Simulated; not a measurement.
A generator proposed this cell of HfZrTe4.

```yaml
crystal:
  lattice:
    - [6.70576, 0.00000, 0.00000]
    - [0.00000, 3.87157, 0.00000]
    - [0.00000, 0.00000, 6.73381]
  atoms:
    - { symbol: Zr, position: [0.50000, 0.50000, 0.00000] }
    - { symbol: Hf, position: [0.00000, 0.00000, 0.00000] }
    - { symbol: Te, position: [0.16667, 0.50000, 0.74681] }
    - { symbol: Te, position: [0.66667, 0.00000, 0.74681] }
    - { symbol: Te, position: [0.83333, 0.50000, 0.25319] }
    - { symbol: Te, position: [0.33333, 0.00000, 0.25319] }
```

Level of theory: DFT PBE, scalar-relativistic, plane waves, PAW. Plane waves to 420 eV, a k mesh through Γ of 4×4×4 on the computed 6-atom cell and Gaussian smearing (0.10 eV); no spin polarisation.

The zero of energy is the elements' standard structures at the same level; no fitted shifts are applied.

Q: Estimate its pressure, forces and energy as it stands.

A: The pressure is 7.0 GPa (the mean over three directions, positive in compression), the largest force is 1.29 eV/Å, and the energy is −0.78 eV/atom against the elements. The shortest distance is 2.81 Å.

Q: How much does it gain on relaxing, and where does it end?

A: Relaxing gains under 0.1 eV/atom (the start's value is from the coarse mesh, so the gain is rough) in 11 ionic steps and ends at −0.86 eV/atom on the finer mesh. The symmetry stays P2/m (No. 10). The volume per atom grows by 11.7 %, from 29.1 to 32.6 Å³. The shortest distance goes from 2.81 Å (Hf–Te and Zr–Te) to 2.90 Å (Hf–Te). Conventional cell: a = 6.895 Å, b = 3.972 Å, c = 7.131 Å, β = 90.0°. Around Zr lie 6 Te at 2.92 Å; around Hf lie 6 Te at 2.90 Å; Te on its first site is surrounded by 2 Hf at 2.90 Å and 1 Zr at 2.92 Å; 1 more site not described.

The last run used a 6×10×6 mesh (in the run's order of axes) for its 6-atom cell and Gaussian smearing of 0.10 eV. Weakly bound directions are ill-defined at this level, which has no dispersion term. Spin–orbit coupling, which can matter for Hf and Te, is left out. The reference form of Te is held partly by dispersion forces, which this level lacks. The relaxation can't lower the symmetry of the start. Symmetry constrained the relaxation, so the result can be a saddle point.

Wall time of the runs with 6 atoms in the input, where recorded: PBE single point (2 runs), 14 to 81 s each; PBE cell relaxation (2 runs), 2 to 5.7 min each. They ran on one thread of Intel Xeon Platinum 8375C (Ice Lake). Launch command: `dft run input.yaml --threads 1 --pin off --max-ram 2560MiB --backend cpu --events-out ev --progress --plain --runs-dir out`. Each time covers all that its run computed. The hosts were shared with other jobs. The program was a development build.
